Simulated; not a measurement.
# LaP (PbO type): a single-point run

Aim: a sound single-point run of LaP (PbO type). The structure is shown as the input types it.

Method: DFT PBE, scalar-relativistic, plane waves, PAW.

2 further runs of the same task are left out: 1 that didn't finish, 1 set aside as unsound or not needed. Runs told in other sessions of the task aren't counted.

**1. The starting structure**

It takes space group P4/nmm (No. 129, tetragonal). Conventional cell: a = 5.216 Å, b = 5.216 Å, c = 3.725 Å, α = 90.00°, β = 90.00°, γ = 90.00°. La (site symmetry 4mm) is surrounded by 4 P at 2.92 Å. P (site symmetry -4m2) has 4 La at 2.92 Å in its first shell of neighbours.

Structure file:

```cif
data_structure
_symmetry_space_group_name_H-M 'P 1'
_symmetry_Int_Tables_number 1
_cell_length_a 5.2162
_cell_length_b 5.2162
_cell_length_c 3.7253
_cell_angle_alpha 90.000
_cell_angle_beta 90.000
_cell_angle_gamma 90.000
_cell_volume 101.36
loop_
_atom_site_label
_atom_site_type_symbol
_atom_site_fract_x
_atom_site_fract_y
_atom_site_fract_z
_atom_site_occupancy
La1 La 0.50000 0.00000 0.34975 1
La2 La 0.00000 0.50000 0.65025 1
P1 P 0.00000 0.00000 0.00000 1
P2 P 0.50000 0.50000 0.00000 1
```

**2. Running it**

The input, input.yaml:

```yaml
crystal:
  lattice:
    - [5.216194503, 0.0, 0.0]
    - [0.0, 5.216194503, 0.0]
    - [0.0, 0.0, 3.7252907628]
  atoms:
    - { symbol: La, position: [0.5, 0.0, 0.3497536863] }
    - { symbol: La, position: [0.0, 0.5, 0.6502463137] }
    - { symbol: P, position: [0.0, 0.0, 0.0] }
    - { symbol: P, position: [0.5, 0.5, 0.0] }
basis:
  ecutwfc: "80 eV"
  ecutrho_ratio: 4
kpoints:
  mp_grid: { grid: [8, 8, 10] }
hamiltonian:
  xc: pbe
scf:
  occupations: { method: gaussian, width: 0.05 }
  max_iter: 60
output:
  forces: true
  stress: true
```

Run with:

```console
$ dft run input.yaml --threads 2 --pin off --max-ram 2662MiB --backend cpu --events-out ev --progress --plain --runs-dir out
```

Q: Will this input give a usable result? If not, why, and what should change?

This run ends as converged, with warnings (cutoff below recommended). Its log warns: «basis.ecutwfc = 80 eV is below the records' recommended 420 eV ...»

The suspect setting: basis.ecutwfc is 80 eV. With so few plane waves the basis is incomplete by a wide margin. The potentials' recommended cutoff is 420 eV.

The test: set basis.ecutwfc to 420.

Of two timed runs behind this (inputs of 4 atoms), the shorter needed 0.79 s of wall time and the longer 32 s, on 2 threads of Arm Neoverse V2. For example: PBE single point, 32 s. The hosts were shared, and the program was a development build.
